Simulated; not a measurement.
This run works on a generated trial structure, not on a known crystal.

Input and command of a plane-wave DFT calculation:

```yaml
crystal:
  lattice:
    - [6.27055267, 0.0, 0.0]
    - [0.0, 6.27055267, 0.0]
    - [0.0, 0.0, 4.48832995]
  atoms:
    - { symbol: Sr, position: [0.5, 0.5, 0.0] }
    - { symbol: Sr, position: [0.0, 0.0, 0.0] }
    - { symbol: Cu, position: [0.5, 0.5, 0.5] }
    - { symbol: Cu, position: [0.0, 0.0, 0.5] }
    - { symbol: Cu, position: [0.79615402, 0.70384598, 0.0] }
    - { symbol: Cu, position: [0.20384598, 0.29615402, 0.0] }
    - { symbol: Cu, position: [0.70384598, 0.20384598, 0.0] }
    - { symbol: Cu, position: [0.29615402, 0.79615402, 0.0] }
    - { symbol: Ge, position: [0.5, 0.0, 0.5] }
    - { symbol: Ge, position: [0.0, 0.5, 0.5] }
basis:
  ecutwfc: 420
kpoints:
  mp_grid: { grid: [3, 3, 4] }
hamiltonian:
  xc: pbe
scf:
  occupations: { method: gaussian, width: 0.2 }
  lower_state_search: "off"
output:
  forces: true
  stress: true
  eigenvalues: true
relax:
  adjacent_minimum: "off"
  f_tol: 0.08
  max_steps: 16
  cell: { stress_tol: 0.8 }
```

```bash
dft run input.yaml --threads 1 --pin off --max-ram 2560MiB --backend cpu --events-out ev --progress --plain --runs-dir out
```

Processor: Arm Neoverse V1, 1 thread, on a host shared with other jobs.

How long does it run, and how much memory does it take?

About 3.4 min, peak memory 0.6 GiB. It solves 98 bands at 9 k points (after reduction by symmetry) with about 4901 plane waves (on the last cell), in 96 SCF iterations over 11 ionic steps.
